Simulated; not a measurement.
The calculation used DFT PBE, scalar-relativistic, plane waves, PAW. Cutoff 420 eV, Γ-centred meshes of about 0.25 Å⁻¹ or finer for metals and 0.3 Å⁻¹ for insulators (2π included), Gaussian smearing. No spin polarisation.

Temperature and zero-point effects are left out.

Two relaxed structures of Ga₂PN:

A.

```cif
data_structure
_symmetry_space_group_name_H-M 'P-4m2'
_symmetry_Int_Tables_number 115
_cell_length_a 3.5666
_cell_length_b 3.5666
_cell_length_c 5.0186
_cell_angle_alpha 90.000
_cell_angle_beta 90.000
_cell_angle_gamma 90.000
_cell_volume 63.84
loop_
_atom_site_label
_atom_site_type_symbol
_atom_site_symmetry_multiplicity
_atom_site_Wyckoff_symbol
_atom_site_fract_x
_atom_site_fract_y
_atom_site_fract_z
_atom_site_occupancy
Ga1 Ga 2 g 0.50000 0.00000 0.70808 1
P1 P 1 a 0.00000 0.00000 0.00000 1
N1 N 1 c 0.50000 0.50000 0.50000 1
```

B.

```cif
data_structure
_symmetry_space_group_name_H-M 'P3m1'
_symmetry_Int_Tables_number 156
_cell_length_a 3.5532
_cell_length_b 3.5532
_cell_length_c 5.9004
_cell_angle_alpha 90.000
_cell_angle_beta 90.000
_cell_angle_gamma 120.000
_cell_volume 64.51
loop_
_atom_site_label
_atom_site_type_symbol
_atom_site_symmetry_multiplicity
_atom_site_Wyckoff_symbol
_atom_site_fract_x
_atom_site_fract_y
_atom_site_fract_z
_atom_site_occupancy
Ga1 Ga 1 b 0.33333 0.66667 0.83493 1
Ga2 Ga 1 a 0.00000 0.00000 0.40592 1
P1 P 1 a 0.00000 0.00000 0.00229 1
N1 N 1 b 0.33333 0.66667 0.49986 1
```

Problem. Which would you expect to be lower, and how large is the difference?

Solution. A is lower, by 33 meV/atom. A has P and N ordered on zinc blende sites, space group P-4m2 (No. 115), 16.0 Å³/atom and no gap on its mesh; B has P and N ordered on wurtzite sites, space group P3m1 (No. 156), 16.1 Å³/atom and no gap. In A, Ga has 2 N at 2.07 Å and 2 P at 2.31 Å; P has 4 Ga at 2.31 Å; N has 4 Ga at 2.07 Å. In B, around Ga on its first site lie 1 N at 1.98 Å and 3 P at 2.28 Å; P has 4 Ga at 2.28–2.38 Å; around N lie 1 Ga at 1.98 Å and 3 Ga at 2.13 Å; 1 more site not described. Both come from trial cells of a structure search, whose lowest cell (I-42d, 15.8 Å³/atom) lies 96 meV/atom below the lower of the two.

The zero gap of P-4m2, P3m1 may come from the functional, which often closes small gaps. Trial moments fell under 0.15 μB along the way in P-4m2 and P3m1; another start might hold them. Cells relaxed within their symmetry can be saddle points. Some candidate types were left out of the draw beforehand, so a known form may be missing.

Wall times, where recorded: PBE single point (4 runs, 4 atoms), 13 to 16 s each; PBE cell relaxation (3 runs, 4 to 8 atoms), 69 s to 2.1 min each. They ran on one thread of Intel Xeon Platinum 8259CL (Skylake/Cascade Lake). Launch command: `dft run input.yaml --threads 1 --pin off --max-ram 2560MiB --backend cpu --events-out ev --progress --plain --runs-dir out`. The times give a sense of scale, and aren't a controlled comparison. The hosts were shared, and the program was a development build.
